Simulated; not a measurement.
# Li3Sb (D03 type): a single-point run

The task is a single-point run on Li3Sb (D03 type). The structure is shown as the input types it.

Method: DFT, PBE, PAW with the program's default frozen-core files, scalar-relativistic (as first typed).

## 1. The starting structure

The structure is cubic, space group Fm-3m (No. 225). Conventional cell: a = 6.550 Å, b = 6.550 Å, c = 6.550 Å, α = 90.00°, β = 90.00°, γ = 90.00°. Sb (site symmetry m-3m) has 8 Li at 2.84 Å as nearest neighbours. Around Li (site symmetry m-3m) lie 8 Li at 2.84 Å. Li (site symmetry -43m) has 4 Sb at 2.84 Å and 4 Li at 2.84 Å as nearest neighbours.

Coordinates:

```cif
data_structure
_symmetry_space_group_name_H-M 'Fm-3m'
_symmetry_Int_Tables_number 225
_cell_length_a 6.5498
_cell_length_b 6.5498
_cell_length_c 6.5498
_cell_angle_alpha 90.000
_cell_angle_beta 90.000
_cell_angle_gamma 90.000
_cell_volume 280.99
loop_
_atom_site_label
_atom_site_type_symbol
_atom_site_symmetry_multiplicity
_atom_site_Wyckoff_symbol
_atom_site_fract_x
_atom_site_fract_y
_atom_site_fract_z
_atom_site_occupancy
Sb1 Sb 4 a 0.00000 0.00000 0.00000 1
Li1 Li 4 b 0.50000 0.00000 0.00000 1
Li2 Li 8 c 0.25000 0.75000 0.75000 1
```

## 2. The run

input.yaml

```yaml
crystal:
  lattice:
    - [0.0, 3.2749127912, 3.2749127912]
    - [3.2749127912, 0.0, 3.2749127912]
    - [3.2749127912, 3.2749127912, 0.0]
  atoms:
    - { symbol: Sb, position: [0.0, 0.0, 0.0] }
    - { symbol: Li, position: [0.5, 0.5, 0.5] }
    - { symbol: Li, position: [0.25, 0.25, 0.25] }
    - { symbol: Li, position: [0.75, 0.75, 0.75] }
kpoints:
  mp_grid: { grid: [11, 11, 11] }
  band_path:
    path:
      - [0.0, 0.0, 0.0]
      - [0.5, 0.0, 0.5]
      - [0.625, 0.25, 0.625]
      - [0.375, 0.375, 0.75]
      - [0.0, 0.0, 0.0]
      - [0.5, 0.5, 0.5]
      - [0.5, 0.25, 0.75]
      - [0.5, 0.0, 0.5]
    npoints: 14
scf:
  occupations: { method: fermi_dirac, width: 0.05 }
  max_iter: 60
hamiltonian:
  xc: pbe
  pseudopotentials: { kind: paw }
output:
  forces: true
  stress: true
  eigenvalues: true
  efg: { contact_densities: true }
  populations: true
magnetization:
  spin_polarized: true
  initial_magnetization: 7
```

Started as:

```bash
dft run input.yaml --threads 1 --pin off --max-ram 3072MiB --backend cpu --events-out ev --progress --plain --runs-dir out
```

What happens when this is run?

The program finished normally, with warnings (gradients without spin orbit, seeded moment not kept). Its log warns: «the starting moments were not kept: the SCF closed with an absolute magnetisation of 3.2e-6 μB, where they sum to 7 μB in size (4 sites) ...»

The suspect setting: magnetization.spin_polarized is true; magnetization.initial_magnetization is 7. The moment was given up during the SCF, as the warning says. The run ends with a total moment of 0.00 μB.

To check: delete magnetization.spin_polarized and magnetization.initial_magnetization (the default then holds).

Of two timed runs behind this (inputs of 4 atoms), the shorter needed 12 s of wall time and the longer 25 s, on one thread of Arm Neoverse V1. The hosts were shared with other jobs. The program was a development build.
